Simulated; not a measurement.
# Be₃N₂ — quadrupolar parameters

The cell is an entry of the Crystallography Open Database (COD), its atoms then relaxed with PBE in this cell.

Space group Ia-3 (No. 206); a = 8.1452 Å.

| site | Wyckoff | site symmetry | x | y | z |
| --- | --- | --- | --- | --- | --- |
| Be | 48e | 1 | 0.3862 | 0.1455 | 0.3800 |
| N25 | 24d | 2.. | 0.4790 | 0.5000 | 0.7500 |
| N37 | 8b | .-3. | 0.2500 | 0.2500 | 0.2500 |

One atom of each set is listed; the run and its k-mesh use a cell of 40 atoms with edges of 7.05, 7.05, 7.05 Å.

Computed with an electronic-structure code: DFT, r2SCAN, plane waves and PAW, scalar-relativistic, 500 eV cutoff, Γ-centred 5×5×5 k-points, Fermi–Dirac smearing 0.02 eV.

Conventions: |V_zz| ≥ |V_yy| ≥ |V_xx|, η = (V_xx − V_yy)/V_zz, C_Q = eQV_zz/h. ν_Q = 3|C_Q|/[2I(2I − 1)].

9Be: I = 3/2, Q = 52.88 mb; ¹⁴N: I = 1, Q = 20.44 mb. Nuclear quadrupole moments: year-2017 set (Pyykkö).

**Question.** Which values are expected at the nuclei?

**Answer.** 

| site | atoms | first shell | C_Q (MHz) | η | ν_Q (MHz) |
| --- | --- | --- | --- | --- | --- |
| Be | 24 | 4 N at 1.70–1.79 Å | 0.354 | 0.95 | 0.177 |
| N25 | 12 | 6 Be at 1.70–1.79 Å | 0.300 | 0.36 | 0.451 |
| N37 | 4 | 6 Be at 1.75 Å | -0.619 | 0.00 | 0.929 |

An axis of threefold or higher order runs through N37, so V_zz lies along it and η is zero.

Where η is near 1 the sign of V_zz means little.

The run took 34 s of wall time (34 s of CPU time) and 1.4 GiB at its peak, on 1 thread of Intel Xeon 6975P-C (Granite Rapids) (x86_64; 48 cores open to the job, memory cap 2.5 GiB, no GPU), a shared host with a load of 0.4 a core.
